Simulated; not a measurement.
**AlB2-type RaSi2**

Method: PBE, scalar-relativistic; no spin polarisation; PAW, 600 eV, 10×10×6 k-mesh, Gaussian smearing of 0.05 eV; PAW files: the program's generated set soft_2.

```xyz
3
Lattice="4.2174 0.0000 0.0000 -2.1087 3.6524 0.0000 0.0000 0.0000 5.2733" Properties=species:S:1:pos:R:3 pbc="T T T"
Ra    0.0000    0.0000    0.0000
Si    0.0000    2.4349    2.6367
Si    2.1087    1.2175    2.6367
```

The cell came from substitution into a structure type; whether the compound takes it is for experiment to say.

The cell has space group P6/mmm (read at 0.01 Å). In it the stress is -0.05, -0.05, -0.02, 0.00, 0.00, 0.00 GPa and the largest force component 0.000 eV/Å. Each change below starts from this cell, without further relaxation. Stress is in GPa, positive in compression, in the order xx, yy, zz, yz, xz, xy; energies are counted from the cell above and are free energies with the smearing's entropy, which match forces and stress in a metal.

Q: What happens when atom 2 (Si) is moved by 0.05 Å along x?

A: The energy changes by 10.0 meV per cell, and the force on it along the shift is -0.402 eV/Å (−F/u = 8.05 eV/Å²). Stress: 0.08, 0.07, -0.04, 0.00, 0.00, -0.65.
```tsv
atom	Fx (eV/Å)	Fy	Fz
Ra1	0.059	0.002	0.000
Si2	-0.402	0.031	0.000
Si3	0.343	-0.033	0.000
```
In a harmonic crystal the energy would rise by −½F·u = ½ × 8.05 × 0.05² eV = 10.1 meV, which matches.

Q: One atom was moved along a Cartesian axis, and these forces appeared. Which atom, and about how far?
| atom | Fx (eV/Å) | Fy | Fz |
| --- | --- | --- | --- |
| Ra1 | 0.000 | 0.000 | -0.818 |
| Si2 | 0.000 | 0.000 | 0.409 |
| Si3 | 0.000 | 0.000 | 0.409 |

A: Atom 1 (Ra) is moved by 0.20 Å along z; the energy changes by 83.2 meV per cell.

Q: What stress follows from an engineering strain of -1 % in xz, atoms carried along?

A: -0.04, -0.04, -0.01, 0.00, 0.40, 0.00 GPa; the energy changes by 1.0 meV per cell.
The change of the stress over the strain gives a clamped-atom stiffness of about 40 GPa for this component.
In a harmonic crystal the energy would rise by V(½Cε² − σ₀ε), with σ₀ the stress of the unstrained cell, = 1.0 meV, which matches.

Q: A single strain component, atoms carried along, gave the stress -0.03, -0.03, -0.02, 0.00, 0.00, 0.17. Which component, and about how large?

A: An engineering strain of -1 % in xy; the energy changes by 0.4 meV per cell.

Q: All atoms and the cell are disturbed at random:
```xyz
3
Lattice="4.2704 -0.0085 0.0042 -2.1426 3.6915 0.0011 0.0053 0.0047 5.3135" Properties=species:S:1:pos:R:3 pbc="T T T"
Ra   -0.0865    0.0104    0.0059
Si    0.0641    2.4546    2.6539
Si    2.1556    1.2227    2.6591
```
Give the energy change, the stress and the forces.

A: 35.1 meV per cell; stress -1.30, -1.32, -0.99, -0.07, -0.10, -0.44 GPa.
| atom | Fx (eV/Å) | Fy | Fz |
| --- | --- | --- | --- |
| Ra1 | 0.277 | -0.025 | -0.038 |
| Si2 | -0.413 | 0.010 | 0.017 |
| Si3 | 0.136 | 0.014 | 0.020 |

Q: All atoms and the cell are disturbed at random:
```
CELL_PARAMETERS angstrom
4.30608 0.06099 0.00079
-2.10022 3.64204 0.00298
0.00099 0.00488 5.33323
ATOMIC_POSITIONS crystal
Ra 0.99977 0.01087 0.99279
Si 0.32577 0.65030 0.50169
Si 0.67446 0.33882 0.50552
```
Give the energy change, the stress and the forces.

A: 43.3 meV per cell; stress -0.68, -2.30, -1.44, -0.15, 0.05, -0.21 GPa.
| atom | Fx (eV/Å) | Fy | Fz |
| --- | --- | --- | --- |
| Ra1 | 0.076 | -0.137 | 0.208 |
| Si2 | -0.073 | 0.472 | -0.111 |
| Si3 | -0.003 | -0.335 | -0.097 |

Scalar-relativistic only: spin–orbit splittings of the heavy atoms' levels are missing.

Time and hardware: 7 timed runs behind this (PBE single point; inputs of 3 atoms) took 14 to 58 s of wall time each (median 18 s), on 2 threads of Arm Neoverse V1. Launch command: `dft run input.yaml --threads 2 --pin off --max-ram 3072MiB --backend cpu --events-out ev --progress --plain --runs-dir out`. The hosts were shared, and the program was a development build.
